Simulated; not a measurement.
The calculation used an electronic-structure code, DFT PBE, scalar-relativistic, plane waves, PAW. Settings: cutoff 420 eV, Γ-centred meshes spaced at most about 0.3 Å⁻¹, and about 0.25 Å⁻¹ or finer for metals (2π included), Gaussian smearing. Spin is collinear in cells that carry moments; the others ran without spin or lost their moments.

Each guess is relaxed in cell and atoms at zero pressure, on a coarse mesh first where it starts far from rest and then on a converged one. The steps can't lower the symmetry of the start, but it can rise. Energies are static (0 K, no zero-point motion).

Two unrelaxed guesses for BeZn₄O:

A.

Space group F-43m (No. 216). a = 6.887 Å, b = 6.887 Å, c = 6.887 Å, α = 90.00°, β = 90.00°, γ = 90.00°
| atom | site | symmetry | x | y | z |
| --- | --- | --- | --- | --- | --- |
| Be | 4d | -43m | 0.2500 | 0.2500 | 0.7500 |
| Zn | 16e | .3m | 0.3758 | 0.1242 | 0.1242 |
| O | 4a | -43m | 0.0000 | 0.0000 | 0.0000 |

B.

Space group P6/mmm (No. 191). a = 3.264 Å, b = 3.264 Å, c = 6.953 Å, α = 90.00°, β = 90.00°, γ = 120.00°
```
atom  site  symmetry       x       y       z
  Be    1a     6/mmm  0.0000  0.0000  0.0000
  Zn    4h       3m. 0.3333  0.6667  0.7431
   O    1b     6/mmm  0.0000  0.0000  0.5000
```

Question: Do they relax into the same structure? If not, which is lower?

Answer: No. B ends lower, by 76 meV/atom. A: F-43m at 13.6 Å³/atom → F-43m at 14.1 Å³/atom; B: P6/mmm at 10.7 Å³/atom → P6/mmm at 13.7 Å³/atom. Counting Be or Zn atoms around O (for each partner element, those within 1.25 times its shortest distance or 1.15 times the sum of covalent radii, where it is the nearest in units of that sum or under 1.3; the shortest distance is added where it exceeds 1.18 times the sum of covalent radii), the end of A has O 12 from 2.9 Å and the end of B has O 2 from 2.4 Å. End of A. Conventional cell: a = 6.969 Å. Be is surrounded by 12 Zn at 2.89 Å and 4 O at 3.02 Å; Zn is surrounded by 6 Zn at 2.46–2.47 Å, 3 Be at 2.89 Å and 3 O at 2.89 Å; O is surrounded by 12 Zn at 2.89 Å and 4 Be at 3.02 Å (long against covalent radii, as for large ions). End of B. Conventional cell: a = 4.485 Å, c = 4.731 Å. Be has 2 O at 2.37 Å and 12 Zn at 2.84 Å; Zn is surrounded by 2 Zn at 2.36–2.38 Å, 3 Zn at 2.59 Å, 3 Be at 2.84 Å and 3 O at 2.85 Å; O is surrounded by 2 Be at 2.37 Å and 12 Zn at 2.85 Å (long against covalent radii, as for large ions).

Ends held by symmetry can be saddle points. Neither end is the lowest form computed: that has space group P3m1 (No. 156) and lies 1.23 eV/atom below the better end. Even the lowest of the cells shown lies +0.38 eV/atom against the elements. The magnetic state reached may not be the lowest. Some structure types and database cells were kept out of the candidates from the start, so a known form may be missing.
